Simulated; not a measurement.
## An added Te started as a split pair with a Cd atom in zincblende CdTe, 65 atoms, charge 0

All numbers come from an electronic-structure code (PAW, plane waves, no spin–orbit coupling) at the single k point (¼, ¼, ¼) without its symmetry partners. The atoms were relaxed with PBEsol in a fixed cell; other functionals are single points on those atoms unless said otherwise. The valence top and gap of the host come from its small cell on a dense mesh, with the band extrema sought between the mesh points, lined up by the mean potential, PBEsol gap 0.65 eV, HSE06 gap 1.62 eV.

Relaxed structure:

```
Cd Te
1.0
    12.97855    0.00000    0.00000
     0.00000   12.97855    0.00000
     0.00000    0.00000   12.97855
Cd Te
32 33
Direct
  0.00012 0.99722 0.99674
  0.99822 0.99521 0.50097
  0.00324 0.49313 0.00447
  0.99979 0.49842 0.49986
  0.49249 0.00847 0.00747
  0.49791 0.99328 0.49844
  0.49880 0.49720 0.00062
  0.48810 0.48116 0.48388
  0.24753 0.24701 0.99656
  0.24740 0.24735 0.49698
  0.24425 0.75095 0.99545
  0.25396 0.74542 0.49823
  0.75194 0.24590 0.99500
  0.74932 0.24189 0.49820
  0.75056 0.74940 0.99997
  0.75470 0.76141 0.46623
  0.24638 0.99819 0.24846
  0.24725 0.99448 0.74356
  0.24116 0.49287 0.23961
  0.24720 0.49881 0.74633
  0.75282 0.00844 0.23670
  0.74813 0.99443 0.74660
  0.74728 0.49742 0.24544
  0.76002 0.47328 0.76257
  0.99856 0.24665 0.24887
  0.00133 0.24493 0.74893
  0.00278 0.75029 0.24999
  0.99200 0.74427 0.74742
  0.49493 0.24726 0.25202
  0.49674 0.24198 0.74747
  0.49431 0.74766 0.24652
  0.49487 0.75819 0.77706
  0.12268 0.12273 0.12223
  0.12370 0.12193 0.62172
  0.12263 0.62620 0.12153
  0.12312 0.62410 0.62264
  0.62247 0.13237 0.12261
  0.62241 0.11925 0.62217
  0.62273 0.62369 0.12271
  0.68089 0.66306 0.71235
  0.37254 0.36954 0.12226
  0.37190 0.36998 0.62418
  0.36907 0.87361 0.12171
  0.37701 0.86810 0.62814
  0.87309 0.36991 0.12321
  0.87663 0.36669 0.62072
  0.87695 0.87351 0.12376
  0.86889 0.86848 0.61736
  0.37169 0.12031 0.37494
  0.36851 0.12049 0.87111
  0.36389 0.61803 0.36207
  0.36845 0.61921 0.87818
  0.87592 0.12045 0.37297
  0.87435 0.11999 0.87033
  0.87820 0.61870 0.36701
  0.87870 0.61860 0.88230
  0.12196 0.37215 0.37282
  0.12371 0.37257 0.87206
  0.12627 0.87260 0.37677
  0.11941 0.87188 0.86781
  0.62776 0.36681 0.37050
  0.61793 0.36461 0.87691
  0.61991 0.88821 0.35378
  0.62544 0.88833 0.88962
  0.56905 0.67100 0.53340
```

Chemical potentials μ are those of reference phases of the elements at zero temperature by the same functional (the usual solids, diamond for C, grey Sn, and the molecules H2, N2, O2, F2, Cl2, Br2 and S8).

```tsv
functional	E(defect) − E(host) − Σ nμ + q·E_VBM (eV)	monopole (eV)	alignment (eV)	formation energy at E_F = VBM (eV)	moment (μB)	wall time, shared host
PBEsol	1.81	0.00	0.00	1.81	0 (no spin)	37 s on NVIDIA GB300 (relaxation)
```

Estimate the formation energy and moment that HSE06 gives on these atoms.

2.18 eV at E_F = VBM, moment 0 (no spin).

HSE06 one-electron levels near the gap (the ten most localised at most), from the host's valence top:

```csv
level (eV),spin,filling,atoms sharing it,element of the atom with most weight
-0.09,both,2.00,47.8,spread
-0.07,both,2.00,46.6,spread
0.09,both,2.00,9.2,Te
0.30,both,2.00,7.4,Te
```

All elements are taken at their own reference at once; growth conditions shift these energies, within the limits that competing phases set.

One k point and a cell of this size can leave errors of several tenths of an eV in such numbers.
